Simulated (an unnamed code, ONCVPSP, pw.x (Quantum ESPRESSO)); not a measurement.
# From atom to crystal: ONCV potential for phosphorus

| Quantity | Value |
| --- | --- |
| Element | P (Z = 15) |
| Generator | ONCVPSP 4.0.1 |
| Type | optimised norm-conserving Vanderbilt (ONCV) |
| Functional | PBE |
| Relativity | scalar-relativistic |
| Frozen core | [Ne] |
| Valence charge | 5 |
| Reference configuration | 3s2 3p3 |
| Partial waves | 3s: rc 1.65 bohr, ncon 4, nbas 7, qcut 4.7 1/bohr, 1 projector; 3p: rc 2.00 bohr, ncon 4, nbas 7, qcut 3.3 1/bohr, 1 projector; d scattering state at 0.1 Ha: rc 2.10 bohr, ncon 3, nbas 7, qcut 4.6 1/bohr, 2 projectors, debl 2.7 Ha |
| Local potential | polynomial inside 1.30 bohr (lpopt 2, dvloc0 -1 Ha) |
| Core correction | Teter function, fcfact 4.25, rcfact 1.8 |

Atomic tests: cutoffs needed: 9.9 Ha and 22 Ha (the cutoffs (Ha) at which the residual kinetic energy of the hardest occupied pseudo-wave falls to 1 and 0.1 mHa per electron) The cutoffs count occupied waves only; projector 2 of the d channel, the hardest unoccupied one, needs 53 Ha at the loose tolerance.; ghost test: no bound ghost flagged; no localised positive-energy state flagged; largest excitation error: -162 meV (all-electron minus pseudo) for 3s2 3p0, out of 4 test configurations.

Crystal test: sc P in pw.x 7.5, no spin, 13³ k-points, Fermi–Dirac smearing 0.01 Ry, cutoffs 55/220 Ry. The lattice is a test structure that the element need not adopt, and mesh and smearing are coarse.

pw.x input:

```
&control
  calculation='scf', prefix='x', pseudo_dir='./', outdir='./tmp', tstress=.true., disk_io='low'
/
&system
  ibrav=0, nat=1, ntyp=1, ecutwfc=55, ecutrho=220, nbnd=9,
  occupations='smearing', smearing='fd', degauss=0.01
/
&electrons
  conv_thr=1e-09, mixing_beta=0.4, electron_maxstep=70
/
ATOMIC_SPECIES
P 1.0 P.UPF
CELL_PARAMETERS angstrom
  2.44526365 0.00000000 0.00000000
  0.00000000 2.44526365 0.00000000
  0.00000000 0.00000000 2.44526365
ATOMIC_POSITIONS crystal
P 0.0000 0.0000 0.0000
K_POINTS automatic
13 13 13 0 0 0
```

```bash
pw.x < P.scf.in > P.scf.out
```

Task: How does the run end?

Result: It converges; the pressure is -2.16 GPa against 0.27 GPa from all-electron LAPW. This is a poor potential for the solid. The log shows:

```
Message from routine setup:
     using ibrav=0 with symmetry is DISCOURAGED, use correct ibrav instead
     lattice parameter (alat)  =       4.6209  a.u.
     unit-cell volume          =      98.6674 (a.u.)^3
     number of electrons       =         5.00
     number of Kohn-Sham states=            9
     kinetic-energy cutoff     =      55.0000  Ry
     charge density cutoff     =     220.0000  Ry
     scf convergence threshold =      1.0E-09
     Exchange-correlation= PBE
     number of k points=    84  Fermi-Dirac smearing, width (Ry)=  0.0100
     iteration #  1     ecut=    55.00 Ry     beta= 0.40
     total energy              =     -15.47288647 Ry
     estimated scf accuracy    <       0.00551754 Ry
     iteration #  2     ecut=    55.00 Ry     beta= 0.40
     total energy              =     -15.47299555 Ry
     estimated scf accuracy    <       0.00200214 Ry
     iteration #  3     ecut=    55.00 Ry     beta= 0.40
     total energy              =     -15.47301526 Ry
     estimated scf accuracy    <       0.00000257 Ry
     iteration #  4     ecut=    55.00 Ry     beta= 0.40
     total energy              =     -15.47301582 Ry
     estimated scf accuracy    <       0.00000008 Ry
     iteration #  5     ecut=    55.00 Ry     beta= 0.40
     total energy              =     -15.47301584 Ry
     estimated scf accuracy    <          7.5E-09 Ry
     iteration #  6     ecut=    55.00 Ry     beta= 0.40
     the Fermi energy is    11.0075 ev
!    total energy              =     -15.47301584 Ry
     estimated scf accuracy    <          7.3E-10 Ry
     smearing contrib. (-TS)   =      -0.00129166 Ry
     The total energy is F=E-TS. E is the sum of the following terms:
     one-electron contribution =       5.60222196 Ry
     hartree contribution      =       0.42081164 Ry
     xc contribution           =      -6.14433568 Ry
     ewald contribution        =     -15.35042211 Ry
     convergence has been achieved in   6 iterations
          total   stress  (Ry/bohr**3)                   (kbar)     P=      -21.56
```

One of the runs behind this, made with ONCVPSP, needed 2.2 s (wall time) on one thread of Intel Xeon Platinum 8488C. Launch command: `oncvpsp.x < P.dat > P.out`. The machine was shared with other jobs.
